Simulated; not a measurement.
All numbers below come from an electronic-structure code, DFT PBE, scalar-relativistic, plane waves, PAW. Settings: cutoff 420 eV, Γ-centred meshes spaced at most about 0.3 Å⁻¹, and about 0.25 Å⁻¹ or finer for metals (2π included), Gaussian smearing. No spin polarisation.

These are static total energies at zero pressure.

Two relaxed structures of MgCd₂Se₃:

A.

```
CELL_PARAMETERS angstrom
4.00720 0.00000 0.00000
-2.00360 3.47033 0.00000
0.00000 0.00000 9.81262
ATOMIC_POSITIONS crystal
Mg 0.00000 0.00000 0.50000
Cd 0.33333 0.66667 0.17043
Cd 0.66667 0.33333 0.82957
Se 0.66667 0.33333 0.34237
Se 0.33333 0.66667 0.65763
Se 0.00000 0.00000 0.00000
```

B.

```
CELL_PARAMETERS angstrom
-2.00393 2.00393 8.52047
2.00393 -2.00393 8.52047
2.00393 2.00393 -8.52047
ATOMIC_POSITIONS crystal
Mg 0.50000 0.50000 0.00000
Cd 0.83337 0.83337 0.00000
Cd 0.16663 0.16663 0.00000
Se 0.00000 0.00000 0.00000
Se 0.66373 0.66373 0.00000
Se 0.33627 0.33627 0.00000
```

Question: Which placement of the atoms is lower in energy, and by how much?

Answer: They are level within the accuracy (3 meV/atom apart, with A the lower in these runs). The two share one framework of sites and differ in which element sits where. A has Mg and Cd ordered on rock salt sites, space group P-3m1 (No. 164), 22.7 Å³/atom and a gap of 0.19 eV on its mesh; B has Mg and Cd ordered on rock salt sites, space group I4/mmm (No. 139), 22.8 Å³/atom and no gap. Counting Se atoms around Cd and Mg (those within 1.25 times the shortest such distance or 1.15 times the sum of covalent radii), A and B both have Mg 6, Cd 6. In A, around Mg lie 6 Se at 2.78 Å; Cd has 6 Se at 2.85–2.86 Å; Se on a site of symmetry 3m has 3 Mg at 2.78 Å and 3 Cd at 2.86 Å; 1 more site not described. In B, Mg is surrounded by 6 Se at 2.79–2.83 Å; Cd is surrounded by 6 Se at 2.83–2.89 Å; Se on a site of symmetry 4/mmm is surrounded by 4 Mg at 2.83 Å and 2 Cd at 2.84 Å; 1 more site not described. Both come from invented guesses. The lowest form computed isn't among them: it has Mg and Cd ordered on zinc blende sites, space group P3m1 (No. 156), 28.8 Å³/atom and lies 111 meV/atom below the best shown.

The k mesh leaves some 4 meV/atom of noise in the energy of each metallic cell. Kohn–Sham gaps at this level usually fall short of measured ones. The zero gap of I4/mmm may come from the functional, which often closes small gaps. Cells relaxed within their symmetry can be saddle points.
